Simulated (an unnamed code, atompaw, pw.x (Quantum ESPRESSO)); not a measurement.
**From atom to crystal: PAW (atompaw) potential for Rb**

* Element: Rb (Z = 37)
* Generator: atompaw 4.2.0.5
* Type: PAW
* Functional: LDA (PW92)
* Relativity: scalar-relativistic
* Frozen core: [Ar] 3d10 4s2
* Valence charge: 7
* Reference configuration: 4p6 5s1 5p0
* Partial waves: 5s (bound): rc 3.00 bohr; 5s channel at 3.85 Ry: rc 3.00 bohr; 4p (bound): rc 2.25 bohr; 5p (bound, empty): rc 2.70 bohr; 4d channel at 0.45 Ry: rc 3.00 bohr; 4d channel at 1.75 Ry: rc 3.00 bohr
* Local potential: bessel scheme, radius 2.20 bohr
* Core correction: smooth core density matched at 2.35 bohr
* Augmentation charge: sinc compensation charge, radius 2.45 bohr; PAW radius 3.00 bohr; waves and projectors: custom polynom2 7 10 vanderbiltortho

Atomic tests: cutoffs needed: 15 Ry and 25 Ry (the cutoffs (Ry, on a coarse ladder) from which the occupation-weighted sum of valence levels, in a spherical-Bessel basis at the reference potential, stays within 10 and 1 mRy of its value at 400 Ry); ghost test: no extra level below or beside the all-electron valence levels (s, p, d, f tested) (spherical-Bessel basis up to 400 Ry, 20 bohr box); lowest eigenvalue of the overlap operator: 0.37 (p channel).

Crystal test: diamond Rb in pw.x 7.5, no spin, 8³ k-points, Fermi–Dirac smearing 0.01 Ry, cutoffs 40/400 Ry. The reference is all-electron LAPW (unnamed code) with the same functional, mesh and smearing; V0 and B0 come from Birch–Murnaghan fits to the pressures at five volumes. Errors are pseudo minus all-electron; Δ is the rms difference of the E(V) curves that follow from these fits, minima aligned, over ±6 % about the mean V0. Mesh and smearing are coarse, so the numbers serve the comparison and aren't converged zero-temperature values; the lattice is a test structure that the element need not adopt.

All-electron: a0 = 9.839 Å (V0 = 119.05 Å³/atom), B0 = 1.2 GPa.

Problem. How far does the potential miss the all-electron equation of state?

Solution. mean pressure error (GPa): +0.00; a0 (Å): 9.847; a0 error (%): +0.09; B0 error (%): -1.6; Δ (meV/atom): 0.0.

```
V (Å³/atom)  P all-electron (GPa)  P pseudo (GPa)
    113.351                  0.07            0.06
    116.334                  0.03            0.03
    119.317                 -0.00            0.00
    122.300                 -0.03           -0.03
    125.283                 -0.06           -0.06
```

Problem. At the middle volume, how do free energy and pressure move when the wave cutoff is lowered (ecutrho held at 400 Ry)?

Solution.

| cutoff (Ry) | shift of F (meV/atom) | shift of P (GPa) |
| --- | --- | --- |
| 18 | +64.5 | -0.36 |
| 24 | +2.9 | -0.03 |
| 32 | +0.7 | -0.01 |

The 8 pw.x runs together took about 19 min on one core of a shared server CPU.
